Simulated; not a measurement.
## Structure optimisation: ytterbium, dhcp

These are results of DFT, BLYP, plane waves (420 eV) with PAW, scalar-relativistic, not measurements. The PAW files were generated under PBE, with cores re-solved for the functional.

k-point mesh 9×9×3, Fermi-Dirac smearing 0.1 eV, no spin polarisation. Cell and atoms relax.

Starting structure:

```yaml
crystal:
  lattice:
    - [3.8793238081, 0.0, 0.0]
    - [-1.939661904, 3.3595929673, 0.0]
    - [0.0, 0.0, 12.6698715572]
  atoms:
    - { symbol: Yb, position: [0.0, 0.0, 0.0] }
    - { symbol: Yb, position: [0.0, 0.0, 0.5] }
    - { symbol: Yb, position: [0.3333333333, 0.6666666667, 0.25] }
    - { symbol: Yb, position: [0.6666666667, 0.3333333333, 0.75] }
hamiltonian:
  xc: blyp
  pseudopotentials:
    kind: paw
    paw:
      Yb: "pseudopotentials/Yb.paw"
basis:
  ecutwfc: 420
  fft_grid_basis: typed
kpoints:
  mp_grid: { grid: [9, 9, 3], shift: [0, 0, 0] }
magnetization:
  spin_polarized: false
scf:
  occupations: { method: fermi_dirac, width: 0.1 }
relax:
  max_steps: 60
  f_tol: 0.01
  cell: {}
```

Q: The pressure at the start is -1.3 GPa. By how much does the volume change?

A: From 41.28 to 37.42 Å³ per atom, -9.3 %. The final cell has a = 3.755 Å, c = 12.258 Å (c/a = 3.264).

Q: How much energy does the relaxation gain?

A: 18.1 meV per atom.

Path of the relaxation (the plane waves are chosen anew near the end, which can shift the energy a little):

| step | E − E(final) (meV/atom) | V (Å³/atom) | P (GPa) | max force (eV/Å) |
| --- | --- | --- | --- | --- |
| 0 | 18.07 | 41.281 | -1.34 | 0.000 |
| 1 | 6.29 | 39.669 | -0.87 | 0.000 |
| 2 | -1.03 | 37.027 | 0.16 | 0.000 |
| 3 | -1.05 | 37.423 | -0.01 | 0.000 |
| 4 | 0.00 | 37.423 | -0.05 | 0.000 |

Timing: the BLYP relaxation behind this (4 atoms in its input) took 39 s on 2 threads of Intel Xeon Platinum 8375C (Ice Lake). Command: `dft run input.yaml --threads 2 --pin off --max-ram 5120MiB --backend cpu --events-out ev --progress --plain --runs-dir out`. The host was shared, and the program was a development build.
